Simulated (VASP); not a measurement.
# How smearing and precision settings change a VASP run on GaN, part 2 of 3

How sensitive are energy, pressure and forces of GaN to the smearing and precision settings? The atoms are off their equilibrium sites, so that forces can be compared too. The series runs use r2SCAN. The atoms of the start are displaced at random from the sites of a P6_3mc cell.

VASP 6.6.1; r2SCAN; plane waves and PAW (Ga_d, N).

Still holding for the runs below: Spin-orbit coupling is off here; it would split degenerate levels.

So far. Step 7 (Smearing: ISMEAR = 2, SIGMA = 0.01): Against the first of the series the energy at zero width stays within 0.01 meV an atom and the pressure within 0.01 GPa, after 14 cycles in 56 s. The entropy term T·S comes to 0.00 meV an atom in size.

The database entry behind the starting cell differs from later determinations by our own check (about 0.3 % short, ideal inner coordinate), so it need not match the best structure at ambient conditions.

## (8) Smearing: ISMEAR = 2, SIGMA = 0.05

File INCAR:

```
SYSTEM = GaN
PREC = Accurate
ENCUT = 520
EDIFF = 1E-06
NELM = 100
ISMEAR = 2
SIGMA = 0.05
LREAL = .FALSE.
ALGO = Normal
METAGGA = R2SCAN
LASPH = .TRUE.
NBANDS = 24
LORBIT = 11
LWAVE = .FALSE.
LCHARG = .FALSE.
KPAR = 4
ISIF = 2
```

File POSCAR:

```
GaN
1.0
    3.1800000000      0.0000000000      0.0000000000
   -1.5900000000      2.7539607840      0.0000000000
    0.0000000000      0.0000000000      5.1660000000
Ga N
2 2
Direct
    0.3445990000      0.6710750000     -0.0010530000
    0.6793250000      0.3363910000      0.5105920000
    0.3369130000      0.6758760000      0.3761860000
    0.6675310000      0.3195970000      0.8742130000
```

File KPOINTS:

```
Automatic mesh
0
Gamma
8 8 5
0 0 0
```

The projector-augmented-wave data sets are Ga_d and N (PBE family, release 64).

Started as:

```
$ mpirun -np 4 vasp_std
```

What it wrote:

```text
[... set-up lines as in an earlier step ...]
 entering main loop
       N       E                     dE             d eps       ncg     rms          rms(c)
DAV:   1     0.257785158058E+03    0.25779E+03   -0.18661E+04  8320   0.287E+03
DAV:   2    -0.197204028011E+02   -0.27751E+03   -0.26507E+03  8712   0.535E+02
[... 1 cycle as in an earlier step ...]
DAV:   4    -0.535977614696E+02   -0.10111E+01   -0.10096E+01  9928   0.294E+01
DAV:   5    -0.536152452666E+02   -0.17484E-01   -0.17478E-01  9360   0.343E+00    0.102E+01
DAV:   6    -0.434991110247E+02    0.10116E+02   -0.90767E+00 13352   0.555E+01    0.311E+00
DAV:   7    -0.437210630052E+02   -0.22195E+00   -0.20755E+00  8960   0.110E+01    0.267E+00
[...]
DAV:  12    -0.437412748681E+02   -0.10949E-04   -0.30687E-05  9696   0.117E-01    0.121E-02
DAV:  13    -0.437412736270E+02    0.12411E-05   -0.60316E-06  9176   0.700E-02    0.633E-03
DAV:  14    -0.437412728128E+02    0.81424E-06   -0.17647E-06  6112   0.262E-02
   1 F= -.43741273E+02 E0= -.43741273E+02  d E =-.562461E-16
```

Elapsed: 53 s, on 4 MPI ranks of Intel Xeon 6975P-C (Granite Rapids), shared host; peak memory 1 GiB; 3.5 min of CPU time.

From OUTCAR (step 8):

```text
  Total       -0.4207653      0.8921524      1.7371256      0.2755151     -0.2821572     -0.2161781
  in kB      -14.9008580     31.5944196     61.5180446      9.7570080     -9.9922300     -7.6556673
  external PRESSURE =      26.0705354 kB  Pullay stress =       0.0000000 kB

 POSITION                                       TOTAL-FORCE (eV/Angst)
 -----------------------------------------------------------------------------------
      0.02882      1.84811      5.16056        -0.072339     -0.656165      0.537434
      1.62539      0.92641      2.63772        -0.405595      0.127688     -1.515915
     -0.00326      1.86134      1.94338         0.447551     -0.221816      0.233475
      1.61459      0.88016      4.51618         0.030383      0.750293      0.745007
 -----------------------------------------------------------------------------------
    total drift:                                0.002675     -0.004940      0.006554

  FREE ENERGIE OF THE ION-ELECTRON SYSTEM (eV)
  ---------------------------------------------------
  free  energy   TOTEN  =       -43.7412728128 eV

  energy  without entropy=      -43.7412728128  energy(sigma->0) =      -43.74127281

[... 2 parts as in an earlier step ...]

[... 1 further part left out ...]
[key lines of the parts left out:]
E-fermi :   5.5539
```

Against the run before the energy at zero width stays within 0.01 meV an atom and the pressure within 0.01 GPa, after 14 cycles in 53 s. The entropy term T·S comes to 0.00 meV an atom in size.

## (9) Smearing: ISMEAR = 2, SIGMA = 0.1

Edit INCAR of step 8 so:

```diff
@@ -6,3 +6,3 @@
 ISMEAR = 2
-SIGMA = 0.05
+SIGMA = 0.1
 LREAL = .FALSE.
```

POSCAR is that of step 8.

KPOINTS is that of step 8.

Started as:

```
$ mpirun -np 4 vasp_std
```

What it wrote:

```text
[... set-up lines as in an earlier step ...]
 entering main loop
       N       E                     dE             d eps       ncg     rms          rms(c)
DAV:   1     0.257785193105E+03    0.25779E+03   -0.18661E+04  8320   0.287E+03
DAV:   2    -0.197204758500E+02   -0.27751E+03   -0.26508E+03  8712   0.535E+02
DAV:   3    -0.525866919462E+02   -0.32866E+02   -0.32563E+02  9224   0.148E+02
DAV:   4    -0.535977583811E+02   -0.10111E+01   -0.10096E+01  9928   0.294E+01
[...]
DAV:  12    -0.437412653801E+02   -0.10941E-04   -0.30690E-05  9704   0.117E-01    0.121E-02
DAV:  13    -0.437412641435E+02    0.12365E-05   -0.60349E-06  9184   0.701E-02    0.632E-03
DAV:  14    -0.437412633312E+02    0.81238E-06   -0.17653E-06  6120   0.261E-02
   1 F= -.43741263E+02 E0= -.43741266E+02  d E =0.873322E-05
```

Run time: 51 s. Hardware: 4 MPI ranks; peak memory 1 GiB; 3.3 min of CPU time.

OUTCAR, selected parts (step 9):

```text
  Total       -0.4210319      0.8925274      1.7370733      0.2760439     -0.2820230     -0.2160777
  in kB      -14.9102988     31.6076985     61.5161926      9.7757360     -9.9874783     -7.6521124
  external PRESSURE =      26.0711974 kB  Pullay stress =       0.0000000 kB

 POSITION                                       TOTAL-FORCE (eV/Angst)
 -----------------------------------------------------------------------------------
      0.02882      1.84811      5.16056        -0.072440     -0.656154      0.537446
      1.62539      0.92641      2.63772        -0.405384      0.127475     -1.515924
     -0.00326      1.86134      1.94338         0.447432     -0.221656      0.233463
      1.61459      0.88016      4.51618         0.030392      0.750335      0.745015
 -----------------------------------------------------------------------------------
    total drift:                                0.002675     -0.004939      0.006556

  FREE ENERGIE OF THE ION-ELECTRON SYSTEM (eV)
  ---------------------------------------------------
  free  energy   TOTEN  =       -43.7412633312 eV

  energy  without entropy=      -43.7412720644  energy(sigma->0) =      -43.74126551

[... 2 parts as in an earlier step ...]

[... 1 further part left out ...]
[key lines of the parts left out:]
E-fermi :   5.3157
```

Against the run before the energy at zero width stays within 0.01 meV an atom and the pressure within 0.01 GPa, after 14 cycles in 51 s. The entropy term T·S comes to 0.00 meV an atom in size.

## (10) Smearing: ISMEAR = 2, SIGMA = 0.2

Edit INCAR of step 9 so:

```diff
@@ -6,3 +6,3 @@
 ISMEAR = 2
-SIGMA = 0.1
+SIGMA = 0.2
 LREAL = .FALSE.
```

POSCAR is that of step 9.

KPOINTS is that of step 9.

Started as:

```
$ mpirun -np 4 vasp_std
```

What it wrote:

```text
[... set-up lines as in an earlier step ...]
 entering main loop
       N       E                     dE             d eps       ncg     rms          rms(c)
DAV:   1     0.257785435867E+03    0.25779E+03   -0.18661E+04  8320   0.287E+03
DAV:   2    -0.197204735168E+02   -0.27751E+03   -0.26510E+03  8712   0.535E+02
DAV:   3    -0.525865169758E+02   -0.32866E+02   -0.32560E+02  9224   0.148E+02
DAV:   4    -0.535975542325E+02   -0.10110E+01   -0.10097E+01  9928   0.294E+01
[...]
DAV:  12    -0.437411619311E+02   -0.10998E-04   -0.30683E-05  9704   0.117E-01    0.121E-02
DAV:  13    -0.437411606642E+02    0.12669E-05   -0.59956E-06  9176   0.698E-02    0.634E-03
DAV:  14    -0.437411598412E+02    0.82299E-06   -0.17631E-06  6104   0.262E-02
   1 F= -.43741160E+02 E0= -.43741287E+02  d E =0.508057E-03
```

Wall time 55 s (4 MPI ranks); peak memory 1 GiB; 3.3 min of CPU time.

Parts of OUTCAR (step 10):

```text
  Total       -0.4235508      0.8933144      1.7381924      0.2787678     -0.2824383     -0.2156389
  in kB      -14.9995017     31.6355691     61.5558232      9.8721995    -10.0021838     -7.6365702
  external PRESSURE =      26.0639635 kB  Pullay stress =       0.0000000 kB

 POSITION                                       TOTAL-FORCE (eV/Angst)
 -----------------------------------------------------------------------------------
      0.02882      1.84811      5.16056        -0.072853     -0.655988      0.536719
      1.62539      0.92641      2.63772        -0.403900      0.126655     -1.515767
     -0.00326      1.86134      1.94338         0.446437     -0.221125      0.233761
      1.61459      0.88016      4.51618         0.030316      0.750457      0.745286
 -----------------------------------------------------------------------------------
    total drift:                                0.002678     -0.004939      0.006555

  FREE ENERGIE OF THE ION-ELECTRON SYSTEM (eV)
  ---------------------------------------------------
  free  energy   TOTEN  =       -43.7411598412 eV

  energy  without entropy=      -43.7416678987  energy(sigma->0) =      -43.74128686

[... 2 parts as in an earlier step ...]

[... 1 further part left out ...]
[key lines of the parts left out:]
E-fermi :   5.2903
```

Against the run before the energy at zero width moves by -0.01 meV an atom while the pressure stays within 0.01 GPa, after 14 cycles in 55 s. The entropy term T·S comes to 0.13 meV an atom in size.

## (11) Smearing: ISMEAR = 2, SIGMA = 0.5

Edit INCAR of step 10 so:

```diff
@@ -6,3 +6,3 @@
 ISMEAR = 2
-SIGMA = 0.2
+SIGMA = 0.5
 LREAL = .FALSE.
```

POSCAR is that of step 10.

KPOINTS is that of step 10.

Started as:

```
$ mpirun -np 4 vasp_std
```

What it wrote:

```text
[... set-up lines as in an earlier step ...]
 entering main loop
       N       E                     dE             d eps       ncg     rms          rms(c)
DAV:   1     0.257784603188E+03    0.25778E+03   -0.18661E+04  8320   0.287E+03
DAV:   2    -0.197202897177E+02   -0.27750E+03   -0.26506E+03  8712   0.536E+02
DAV:   3    -0.525843224107E+02   -0.32864E+02   -0.32565E+02  9224   0.148E+02
DAV:   4    -0.535956895496E+02   -0.10114E+01   -0.10097E+01  9928   0.294E+01
[...]
DAV:  12    -0.437398541754E+02   -0.10987E-04   -0.30701E-05  9712   0.117E-01    0.121E-02
DAV:  13    -0.437398530000E+02    0.11754E-05   -0.60772E-06  9184   0.700E-02    0.634E-03
DAV:  14    -0.437398521361E+02    0.86385E-06   -0.17645E-06  6120   0.261E-02
   1 F= -.43739852E+02 E0= -.43740719E+02  d E =0.346931E-02
```

Run time: 66 s. Hardware: 4 MPI ranks; peak memory 1.1 GiB.

Parts of OUTCAR (step 11):

```text
  Total       -0.4321407      0.8904173      1.7442491      0.2811808     -0.2834146     -0.2158703
  in kB      -15.3037024     31.5329713     61.7703149      9.9576513    -10.0367591     -7.6447670
  external PRESSURE =      25.9998612 kB  Pullay stress =       0.0000000 kB

 POSITION                                       TOTAL-FORCE (eV/Angst)
 -----------------------------------------------------------------------------------
      0.02882      1.84811      5.16056        -0.073131     -0.655493      0.541518
      1.62539      0.92641      2.63772        -0.402893      0.126036     -1.514564
     -0.00326      1.86134      1.94338         0.445764     -0.221017      0.230736
      1.61459      0.88016      4.51618         0.030260      0.750474      0.742310
 -----------------------------------------------------------------------------------
    total drift:                                0.002680     -0.004936      0.006508

  FREE ENERGIE OF THE ION-ELECTRON SYSTEM (eV)
  ---------------------------------------------------
  free  energy   TOTEN  =       -43.7398521361 eV

  energy  without entropy=      -43.7433214459  energy(sigma->0) =      -43.74071946

[... 2 parts as in an earlier step ...]

[... 1 further part left out ...]
[key lines of the parts left out:]
E-fermi :   5.3314
```

Against the run before the energy at zero width moves by +0.14 meV an atom and the pressure by -0.01 GPa, after 14 cycles in 66 s. The entropy term T·S comes to 0.87 meV an atom in size.

## (12) Smearing: ISMEAR = -5

Edit INCAR of step 11 so:

```diff
@@ -5,4 +5,4 @@
 NELM = 100
-ISMEAR = 2
-SIGMA = 0.5
+ISMEAR = -5
+SIGMA = 0.05
 LREAL = .FALSE.
```

POSCAR is that of step 11.

KPOINTS is that of step 11.

Started as:

```
$ mpirun -np 4 vasp_std
```

What it wrote:

```text
[... set-up lines as in an earlier step ...]
 entering main loop
       N       E                     dE             d eps       ncg     rms          rms(c)
DAV:   1     0.257836733692E+03    0.25784E+03   -0.18661E+04  8320   0.287E+03
DAV:   2    -0.197157403969E+02   -0.27755E+03   -0.26649E+03  8712   0.536E+02
DAV:   3    -0.525867060065E+02   -0.32871E+02   -0.32615E+02  9224   0.148E+02
[... 11 cycles as in an earlier step ...]
   1 F= -.43741273E+02 E0= -.43741273E+02  d E =0.000000E+00
```

Elapsed: 75 s, on 4 MPI ranks; peak memory 1 GiB; 4 min of CPU time.

Parts of OUTCAR (step 12):

```text
  Total       -0.4207673      0.8921491      1.7371223      0.2755147     -0.2821573     -0.2161783
  in kB      -14.9009267     31.5943013     61.5179288      9.7569939     -9.9922326     -7.6556737
  external PRESSURE =      26.0704345 kB  Pullay stress =       0.0000000 kB

[... 5 parts as in an earlier step ...]

[... 1 further part left out ...]
[key lines of the parts left out:]
E-fermi :   5.3477
```

Against the first of the series the energy at zero width stays within 0.01 meV an atom and the pressure within 0.01 GPa, after 14 cycles in 75 s.

## (13) The smearing series as a table

This step: convergence of r2SCAN results with the smearing; plane waves and PAW (VASP 6.6.1).

This step runs nothing: it gathers the runs above.

Differences are taken from the run with ISMEAR = 0, SIGMA = 0.01. Results of the series, by row:

| setting | status | energy less the reference (meV/atom) | pressure (GPa) | largest force difference (meV/Å) | gap (eV) | SCF cycles | wall time (s) |
| --- | --- | --- | --- | --- | --- | --- | --- |
| ISMEAR = 0, SIGMA = 0.01 | converged | 0 | 2.607 | 0 | 2.263 | 14 | 47 |
| ISMEAR = 0, SIGMA = 0.05 | converged | 0 | 2.607 | 0 | 2.263 | 14 | 47 |
| ISMEAR = 0, SIGMA = 0.1 | converged | 0 | 2.607 | 0 | 2.263 | 14 | 47 |
| ISMEAR = 0, SIGMA = 0.2 | converged | 0 | 2.607 | 0 | 2.263 | 14 | 50 |
| ISMEAR = 0, SIGMA = 0.5 | converged | 0.002385 | 2.607 | 0.019 | 2.263 | 14 | 49 |
| ISMEAR = 2, SIGMA = 0.01 | converged | 0 | 2.607 | 0 | 2.263 | 14 | 56 |
| ISMEAR = 2, SIGMA = 0.05 | converged | 0 | 2.607 | 0.001 | 2.263 | 14 | 53 |
| ISMEAR = 2, SIGMA = 0.1 | converged | 0.001825 | 2.607 | 0.214 | 2.263 | 14 | 51 |
| ISMEAR = 2, SIGMA = 0.2 | converged | -0.003512 | 2.606 | 1.696 | 2.263 | 14 | 55 |
| ISMEAR = 2, SIGMA = 0.5 | converged | 0.1383 | 2.6 | 4.085 | 2.263 | 14 | 66 |
| ISMEAR = -5 | converged | 0 | 2.607 | 0 | 2.263 | 14 | 75 |

## (14) Precision settings: PREC = Low

This step: r2SCAN; plane waves and PAW (Ga_d, N) (VASP 6.6.1).

PREC sets the FFT grids, and LREAL, ADDGRID and LASPH trade speed for accuracy.

Edit INCAR of step 12 so:

```diff
@@ -1,3 +1,3 @@
 SYSTEM = GaN
-PREC = Accurate
+PREC = Low
 ENCUT = 520
@@ -5,3 +5,3 @@
 NELM = 100
-ISMEAR = -5
+ISMEAR = -1
 SIGMA = 0.05
```

POSCAR is that of step 12.

KPOINTS is that of step 12.

Started as:

```
$ mpirun -np 4 vasp_std
```

What it wrote:

```text
[... set-up lines as in an earlier step ...]
 entering main loop
       N       E                     dE             d eps       ncg     rms          rms(c)
DAV:   1     0.257782379955E+03    0.25778E+03   -0.18662E+04  8320   0.287E+03
DAV:   2    -0.197221045078E+02   -0.27750E+03   -0.26509E+03  8712   0.536E+02
DAV:   3    -0.525891141558E+02   -0.32867E+02   -0.32564E+02  9232   0.148E+02
DAV:   4    -0.535989404433E+02   -0.10098E+01   -0.10084E+01  9896   0.294E+01
DAV:   5    -0.536165735003E+02   -0.17633E-01   -0.17627E-01  9376   0.344E+00    0.102E+01
DAV:   6    -0.435249753811E+02    0.10092E+02   -0.90695E+00 13360   0.556E+01    0.312E+00
DAV:   7    -0.437469696961E+02   -0.22199E+00   -0.20801E+00  8944   0.110E+01    0.267E+00
DAV:   8    -0.437690623706E+02   -0.22093E-01   -0.11707E-01 10776   0.732E+00    0.726E-01
DAV:   9    -0.437658186857E+02    0.32437E-02   -0.46682E-02 12744   0.371E+00    0.162E-01
DAV:  10    -0.437661029384E+02   -0.28425E-03   -0.54097E-03 11928   0.849E-01    0.636E-02
DAV:  11    -0.437662411557E+02   -0.13822E-03   -0.38599E-04  8600   0.232E-01    0.210E-02
DAV:  12    -0.437662521015E+02   -0.10946E-04   -0.31662E-05  9728   0.121E-01    0.119E-02
DAV:  13    -0.437662506526E+02    0.14490E-05   -0.63208E-06  9240   0.710E-02    0.638E-03
DAV:  14    -0.437662497654E+02    0.88714E-06   -0.18021E-06  6296   0.260E-02
   1 F= -.43766250E+02 E0= -.43766250E+02  d E =-.172790E-10
```

It took 63 s on 4 MPI ranks; peak memory 0.87 GiB; 3.3 min of CPU time.

From OUTCAR (step 14):

```text
   NELECT =      36.0000    total number of electrons

 E-fermi :   6.2868

 k-point     1 :       0.0000    0.0000    0.0000
  band No.  band energies     occupation
    ...
     14       3.9121      2.00000
     15       4.1495      2.00000
     16       5.0526      2.00000
     17       5.1970      2.00000
     18       5.2614      2.00000
     19       7.5256      0.00000
     20      10.0617      0.00000
     21      15.0870      0.00000
     22      15.7549      0.00000
     23      15.7946      0.00000
    ...

  Total       -0.2750465      1.0855736      1.9006414      0.1854794     -0.2968440     -0.2375000
  in kB       -9.7404143     38.4441785     67.3087440      6.5685117    -10.5123427     -8.4107526
  external PRESSURE =      32.0041694 kB  Pullay stress =       0.0000000 kB

 POSITION                                       TOTAL-FORCE (eV/Angst)
 -----------------------------------------------------------------------------------
      0.02882      1.84811      5.16056        -0.049426     -0.658265      0.556648
      1.62539      0.92641      2.63772        -0.383428      0.151209     -1.581393
     -0.00326      1.86134      1.94338         0.424465     -0.230305      0.264899
      1.61459      0.88016      4.51618         0.008389      0.737361      0.759845
 -----------------------------------------------------------------------------------
    total drift:                                0.130343      0.060708     -0.088620

  FREE ENERGIE OF THE ION-ELECTRON SYSTEM (eV)
  ---------------------------------------------------
  free  energy   TOTEN  =       -43.7662497654 eV

  energy  without entropy=      -43.7662497654  energy(sigma->0) =      -43.76624977

[... 7 parts as in an earlier step ...]

[... 10 further parts left out ...]
```

This step gave:

- free energy (TOTEN): -43.77 eV
- Fermi energy: 6.287 eV
- pressure: 3.200 GPa
- gap on the k-mesh: 2.264 eV
- least direct gap on the k-mesh: 2.264 eV

The series starts at -10.9416 eV an atom and 3.20 GPa, after 14 cycles in 63 s.

## (15) Precision settings: PREC = Medium

Edit INCAR of step 14 so:

```diff
@@ -1,3 +1,3 @@
 SYSTEM = GaN
-PREC = Low
+PREC = Medium
 ENCUT = 520
```

POSCAR is that of step 14.

KPOINTS is that of step 14.

Started as:

```
$ mpirun -np 4 vasp_std
```

What it wrote:

```text
[... set-up lines as in an earlier step ...]
 entering main loop
       N       E                     dE             d eps       ncg     rms          rms(c)
DAV:   1     0.257781861507E+03    0.25778E+03   -0.18661E+04  8320   0.287E+03
DAV:   2    -0.197220830674E+02   -0.27750E+03   -0.26509E+03  8712   0.535E+02
DAV:   3    -0.525880764203E+02   -0.32866E+02   -0.32563E+02  9224   0.148E+02
DAV:   4    -0.535991396866E+02   -0.10111E+01   -0.10096E+01  9928   0.294E+01
[...]
DAV:  12    -0.437433458256E+02   -0.94119E-05   -0.30247E-05  9712   0.115E-01    0.123E-02
DAV:  13    -0.437433441746E+02    0.16510E-05   -0.59720E-06  9200   0.701E-02    0.639E-03
DAV:  14    -0.437433432799E+02    0.89473E-06   -0.17718E-06  6072   0.262E-02
   1 F= -.43743343E+02 E0= -.43743343E+02  d E =-.177360E-10
```

Wall time 59 s (4 MPI ranks); peak memory 0.88 GiB.

OUTCAR, selected parts (step 15):

```text
  Total       -0.3676452      0.9001965      1.7586393      0.2716725     -0.2769794     -0.2289718
  in kB      -13.0196768     31.8792901     62.2799263      9.6209269     -9.8088657     -8.1087374
  external PRESSURE =      27.0465132 kB  Pullay stress =       0.0000000 kB

 POSITION                                       TOTAL-FORCE (eV/Angst)
 -----------------------------------------------------------------------------------
      0.02882      1.84811      5.16056        -0.058900     -0.663003      0.578723
      1.62539      0.92641      2.63772        -0.354109      0.185001     -1.525181
     -0.00326      1.86134      1.94338         0.417328     -0.244531      0.219090
      1.61459      0.88016      4.51618        -0.004319      0.722533      0.727367
 -----------------------------------------------------------------------------------
    total drift:                                0.138820      0.102903      0.077187

  FREE ENERGIE OF THE ION-ELECTRON SYSTEM (eV)
  ---------------------------------------------------
  free  energy   TOTEN  =       -43.7433432799 eV

  energy  without entropy=      -43.7433432799  energy(sigma->0) =      -43.74334328

[... 2 parts as in an earlier step ...]

[... 1 further part left out ...]
[key lines of the parts left out:]
E-fermi :   6.2848
```

Against the first of the series the energy moves by +5.73 meV an atom and the pressure by -0.50 GPa, after 14 cycles in 59 s.

(Continued in part 3 of 3.)

[Lines on the potential files, build, host, timing and source positions are cut from VASP's logs without a mark.]

[Logs are printed without paths, hosts, clocks, repeated set-up lines and the standing remarks that a program may print on its own settings, such as how far it seeks lower states.]

[Hosts, paths, dates, database ids (printed as entryN), source tags and the programs' standing remarks are cut or masked in the printed files.]

[A measured line is paired with the nearest computed mode of its activity, which favours agreement.]

[In band tables of VASP the shares of atoms and orbitals are scaled to a sum of 1 inside the atoms' spheres.]
